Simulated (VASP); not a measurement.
The system is GeH.

```
Ge H
1.0
     3.97000    0.00000    0.00000
    -1.98500    3.43812    0.00000
     0.00000    0.00000    5.54000
Ge H
2 2
Direct
  0.33333 0.66667 0.56679
  0.66667 0.33333 0.43321
  0.33333 0.66667 0.84838
  0.66667 0.33333 0.15162
```

Measurements of this composition are mostly on another form, of space group No. 186.

* Program: VASP 6.6.1
* Task: relaxation of cell and atoms
* Functional: PBE
* Dispersion: TS
* Potentials or basis: VASP PAW PBE potentials, release 64 (Ge_d, H)
* Cutoff: 600 eV
* k mesh: 9 × 9 × 6
* Occupations: gaussian, width 0.05 eV
* Spin: no spin polarisation

At the start: pressure 1.4 GPa; volume 18.90 Å³/atom.

Q: Where does the relaxation end?

A: Over 31 steps the energy falls by 19.4 meV/atom and the volume is 17.67 Å³/atom (-6.5 %); space group P-3m1 (No. 164, to 0.05 Å).

The path:
| step | energy change (eV) | largest force (eV/Å) | pressure (GPa) | volume (Å³) |
| --- | --- | --- | --- | --- |
| 1 | 0.0000 | 0.4488 | 1.41 | 75.62 |
| 2 | -0.0157 | 0.6265 | 0.68 | 77.44 |
| 3 | -0.0239 | 0.2522 | 0.90 | 76.76 |
| 4 | -0.0328 | 0.0152 | -0.34 | 78.23 |
| 5 | -0.0328 | 0.0142 | -0.34 | 78.23 |
| 6 | -0.0352 | 0.0726 | -0.30 | 78.15 |
| 7 | -0.0364 | 0.1957 | -0.34 | 77.99 |
| 8 | -0.0376 | 0.1763 | -0.35 | 77.86 |
| 9 | -0.0397 | 0.1210 | -0.36 | 77.46 |
| 10 | -0.0399 | 0.1406 | -0.41 | 77.34 |
| 11 | -0.0416 | 0.1409 | -0.32 | 77.06 |
| 12 | -0.0462 | 0.1418 | -0.09 | 76.24 |
| 13 | -0.0523 | 0.1450 | 0.41 | 74.62 |
| 14 | -0.0511 | 0.1536 | 1.58 | 71.44 |
| 15 | -0.0539 | 0.1465 | 0.83 | 73.43 |
| 16 | -0.0561 | 0.1100 | 0.77 | 73.30 |
| 17 | -0.0614 | 0.1079 | 0.61 | 72.91 |
| 18 | -0.0663 | 0.2276 | 0.31 | 72.13 |
| 19 | -0.0697 | 0.0963 | -0.07 | 72.11 |
| 20 | -0.0701 | 0.0662 | -0.15 | 72.11 |
| 21 | -0.0705 | 0.1105 | -0.31 | 72.10 |
| 22 | -0.0739 | 0.0821 | -0.35 | 71.84 |
| 23 | -0.0751 | 0.0665 | -0.42 | 71.69 |
| 24 | -0.0764 | 0.0336 | -0.43 | 71.41 |
| 25 | -0.0765 | 0.0285 | -0.48 | 71.37 |
| 26 | -0.0774 | 0.0273 | -0.11 | 70.85 |
| 27 | -0.0774 | 0.0402 | 0.02 | 70.71 |
| 28 | -0.0774 | 0.0375 | 0.00 | 70.74 |
| 29 | -0.0775 | 0.0441 | 0.00 | 70.65 |
| 30 | -0.0775 | 0.0252 | 0.01 | 70.67 |
| 31 | -0.0775 | 0.0115 | 0.01 | 70.69 |

Final structure:
```
Ge H
1.0
     4.06165    0.00000    0.00000
    -2.03083    3.51749    0.00000
     0.00000    0.00000    4.94785
Ge H
2 2
Direct
  0.33333 0.66667 0.57379
  0.66667 0.33333 0.42621
  0.33333 0.66667 0.88602
  0.66667 0.33333 0.11398
```

The VASP run behind this (4 atoms in its input) took 24 min of wall time on one MPI rank of Intel Xeon Platinum 8259CL (Skylake/Cascade Lake). Launch command: `mpirun -np 1 vasp_std > vasp.out`. The host was shared with other jobs, which can slow a run.
